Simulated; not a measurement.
Level of theory: DFT PBE, scalar-relativistic, plane waves, PAW. All cells share a 420 eV cutoff and Γ-centred k meshes spaced at most about 0.3 Å⁻¹ (2π included). No spin polarisation in the final relaxations.

Temperature and zero-point effects are left out.

Two relaxed structures of AlB3As4:

1.

```
CELL_PARAMETERS angstrom
3.52943 0.00000 0.00000
0.00000 3.52943 0.00000
0.00000 0.00000 10.31182
ATOMIC_POSITIONS crystal
Al 0.50000 0.50000 0.50000
B 0.00000 0.00000 0.77086
B 0.50000 0.50000 0.00000
B 0.00000 0.00000 0.22914
As 0.50000 0.00000 0.88545
As 0.00000 0.50000 0.11455
As 0.50000 0.00000 0.34259
As 0.00000 0.50000 0.65741
```

2.

```
CELL_PARAMETERS angstrom
3.54801 0.00000 0.00000
0.00000 3.59475 5.11602
0.00000 -3.59475 5.11602
ATOMIC_POSITIONS crystal
Al 0.50000 0.99895 0.99895
B 0.00000 0.49642 0.00510
B 0.00000 0.00510 0.49642
B 0.50000 0.49704 0.49704
As 0.00000 0.62364 0.62364
As 0.00000 0.14526 0.14526
As 0.50000 0.13425 0.59934
As 0.50000 0.59934 0.13425
```

Question: Which is lower in energy, and by how much?

Answer: Cell 1 is lower, by 67 meV/atom. Cell 1 has Al and B ordered on zinc blende sites, space group P-4m2 (No. 115), 16.1 Å³/atom and a gap of 0.60 eV on its mesh; cell 2 has Al and B ordered on zinc blende sites, space group Amm2 (No. 38), 16.3 Å³/atom and a gap of 0.45 eV. In cell 1, Al is surrounded by 4 As at 2.40 Å; B on a site of symmetry 2mm is surrounded by 4 As at 2.12 Å; around As on its first site lie 4 B at 2.12 Å; 2 more sites not described. In cell 2, around Al lie 4 As at 2.32–2.35 Å; around B on a site of symmetry m lie 4 As at 2.07–2.24 Å; As on a site of symmetry mm2 has 4 B at 2.20–2.24 Å; 3 more sites not described. Both come from invented guesses.

Kohn–Sham gaps at this level usually fall short of measured ones. With atoms moved at random, P-4m2 came back. Other cells relaxed within their symmetry can be saddle points.

Of two of the runs behind this (PBE cell relaxation; inputs of 8 atoms), the shorter took 4.4 min of wall time and the longer 5.5 min, on one thread of Intel Xeon at 2.5 GHz (Skylake/Cascade Lake). Launch command: `dft run input.yaml --threads 1 --pin off --max-ram 2560MiB --backend cpu --events-out ev --progress --plain --runs-dir out`. The hosts were shared, so the times are rough. The program was a development build.
